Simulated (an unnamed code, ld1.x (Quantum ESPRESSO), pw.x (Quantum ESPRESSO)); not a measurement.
# From atom to crystal: TM potential for magnesium

Mg (Z = 12), norm-conserving Troullier–Martins (Kleinman–Bylander form), made with ld1.x (Quantum ESPRESSO) 7.5 (PBE, scalar-relativistic). Core [Ne], reference 3s1.75 3p0.25. Waves: 3s (bound): rc 2.40 bohr; 3p (bound): rc 2.50 bohr; 3d channel at 0.2 Ry: rc 2.60 bohr. Local part: the d channel. Core correction: Bessel-smoothed model core inside 1.60 bohr.

Atomic tests: cutoffs needed: 6 Ry and 18 Ry (the cutoffs (Ry, on a coarse ladder) from which the occupation-weighted sum of valence levels, in a spherical-Bessel basis at the reference potential, stays within 10 and 1 mRy of its value at 400 Ry); ghost test: no extra level below or beside the all-electron valence levels (s, p, d, f tested) (spherical-Bessel basis up to 400 Ry, 20 bohr box); largest excitation error: -5.3 meV (all-electron minus pseudo) for 3s0 3p2, out of 6 test configurations.

Crystal test: fcc Mg in pw.x 7.5, no spin, 13³ k-points, Fermi–Dirac smearing 0.01 Ry, cutoffs 50/200 Ry. The reference is all-electron LAPW (unnamed code) with the same functional, mesh and smearing; V0 and B0 come from Birch–Murnaghan fits to the pressures at five volumes. Errors are pseudo minus all-electron; Δ is the rms difference of the E(V) curves that follow from these fits, minima aligned, over ±6 % about the mean V0. Mesh and smearing are coarse, so the numbers serve the comparison and aren't converged zero-temperature values; the lattice is a test structure that the element need not adopt.

```tsv
V (Å³/atom)	P all-electron (GPa)	P pseudo (GPa)
22.038	1.91	1.57
22.618	0.86	0.55
23.198	-0.07	-0.35
23.778	-0.88	-1.15
24.358	-1.60	-1.85
```

All-electron: a0 = 4.524 Å (V0 = 23.15 Å³/atom), B0 = 35.0 GPa.

Pseudopotential: mean pressure error (GPa): -0.29; a0 (Å): 4.512; a0 error (%): -0.28; B0 error (%): +0.5; Δ (meV/atom): 1.5.

Problem. At the middle volume, how do free energy and pressure move when the wave cutoff is lowered (ecutrho kept at four times it)?

Solution.

| cutoff (Ry) | shift of F (meV/atom) | shift of P (GPa) |
| --- | --- | --- |
| 22 | +0.7 | -0.04 |
| 30 | +0.3 | -0.01 |
| 40 | +0.1 | -0.01 |

The run at the middle volume (84 k-points, 6 iterations) took about 7.3 s on one core of a shared host (Neoverse-V1, 32 threads, 247 GiB, load 26).
